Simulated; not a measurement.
**Se: from a trial structure to a relaxed crystal**

The calculation used an electronic-structure code, DFT PBE, scalar-relativistic, plane waves, PAW. Cutoff 420 eV, Γ-centred k mesh, Gaussian smearing, no spin polarisation in the final step.

The start puts Se on the hcp structure type (P6_3/mmc, No. 194), at a guessed volume.

```yaml
crystal:
  lattice:
    - [3.44661, 0.00000, 0.00000]
    - [-1.72331, 2.98486, 0.00000]
    - [0.00000, 0.00000, 5.59404]
  atoms:
    - { symbol: Se, position: [0.33333, 0.66667, 0.25000] }
    - { symbol: Se, position: [0.66667, 0.33333, 0.75000] }
```

Steps on the 6×6×4 mesh (2 atoms). 11 of 11 steps are shown, and the free energy counts from the last. Trial steps that were taken back and renewals of the plane-wave basis can be among the rows.

| step | ΔF (meV/atom) | V (Å³/atom) | P (GPa) |
| --- | --- | --- | --- |
| 1 | 722.1 | 28.77 | -10.38 |
| 2 | 518.1 | 25.67 | -9.21 |
| 3 | 377.0 | 23.39 | -6.76 |
| 4 | 261.2 | 21.77 | -3.70 |
| 5 | 155.3 | 20.84 | -1.33 |
| 6 | 75.2 | 20.55 | 1.26 |
| 7 | 10.4 | 20.95 | 2.14 |
| 8 | 0.7 | 21.73 | 0.83 |
| 9 | 3.4 | 22.26 | -1.44 |
| 10 | -0.2 | 21.94 | -0.02 |
| 11 | 0.0 | 21.94 | -0.02 |

Steps on the 18×18×14 mesh (2 atoms). 3 of 5 steps are shown, and the free energy counts from the last.

```csv
step,ΔF (meV/atom),V (Å³/atom),P (GPa)
1,7.0,21.94,0.30
2,0.1,22.33,0.30
5,0.0,22.41,0.00
```

A final relaxation ran on a 18×18×14 mesh. The relaxed crystal, P6_3/mmc (No. 194):

Space group P6_3/mmc (No. 194). a = 3.685 Å, b = 3.685 Å, c = 3.811 Å, α = 90.00°, β = 90.00°, γ = 120.00°
```json
{"atom": "Se", "site": "2c", "symmetry": "-6m2", "x": "0.3333", "y": "0.6667", "z": "0.2500"}
```

| Item | Value |
| --- | --- |
| Volume per atom | 22.41 Å³ |
| Density | 5.85 g/cm³ |
| Energy over the standard structure | 0.37 eV/atom |
| Gap on the 18×18×14 mesh | 0 eV (a metal) |

Energies count from the standard state of Se at the same level.

The final run used a 18×18×14 mesh on its 2-atom cell and 0.10 eV smearing. The k mesh leaves about 4 meV/atom of noise in metals.

A structure relaxed within its symmetry needn't be a true minimum.

Cost: 4 timed runs behind this (inputs of 2 to 3 atoms) took 0.65 to 32 s of wall time each, on one thread (processor not recorded). Of these: PBE single point, 0.65 s; PBE cell relaxation (2 runs), 7.4 to 32 s each. Each time covers all that its run computed. The program was a development build.
